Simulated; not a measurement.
TeS2: from a trial structure to a relaxed crystal

Level of theory: DFT r2SCAN, scalar-relativistic, plane waves, PAW. Cutoff 500 eV, Γ-centred k mesh, Gaussian smearing, no spin polarisation in the final step.

The start puts TeS2 on the CaCl2 structure type (Pnnm, No. 58), with Te in place of Ca, S in place of Cl, at a guessed volume.

```xyz
6
Lattice="6.1065 0.0000 0.0000 0.0000 6.2924 0.0000 0.0000 0.0000 4.1101" Properties=species:S:1:pos:R:3 pbc="T T T"
Te    3.0533    3.1462    2.0551
Te    0.0000    0.0000    0.0000
S     1.3740    5.1913    2.0551
S     4.4272    4.2474    0.0000
S     4.7325    1.1012    2.0551
S     1.6793    2.0450    0.0000
```

Steps on the 6×6×10 mesh (6 atoms). 7 of 7 steps are shown, and the free energy counts from the last. Trial steps that were taken back and renewals of the plane-wave basis can be among the rows.

```tsv
step	ΔF (meV/atom)	V (Å³/atom)	P (GPa)	largest force component (eV/Å)
1	22.9	26.32	-2.02	0.205
2	15.5	24.72	2.56	0.228
3	4.4	25.31	0.24	0.068
4	0.8	25.16	-0.31	0.080
5	0.2	25.01	-0.22	0.050
6	-0.1	25.02	0.00	0.002
7	0.0	25.02	0.00	0.002
```

A final relaxation ran on a 6×6×10 mesh. The relaxed crystal, Pnnm (No. 58):

Space group Pnnm (No. 58). a = 6.102 Å, b = 6.422 Å, c = 3.831 Å, α = 90.00°, β = 90.00°, γ = 90.00°
```json
{"atom": "Te", "site": "2a", "symmetry": "..2/m", "x": "0.5000", "y": "0.5000", "z": "0.5000"}
{"atom": "S", "site": "4g", "symmetry": "..m", "x": "0.2520", "y": "0.8488", "z": "0.5000"}
```

```
Volume per atom          : 25.02 Å³
Density                  : 4.24 g/cm³
Energy over the elements : 0.24 eV/atom
Gap on the 6×6×10 mesh   : 0 eV (a metal)
```

Formation energies are uncorrected and refer to the elements' standard structures at the same level.

The final run used a 6×6×10 mesh on its 6-atom cell and 0.10 eV smearing. The k mesh leaves about 4 meV/atom of noise in metals. Spin–orbit coupling is left out.

A structure relaxed within its symmetry needn't be a true minimum.

Cost: 2 runs of about 9.1 core-minutes in all, on Arm Neoverse V1 (shared hosts).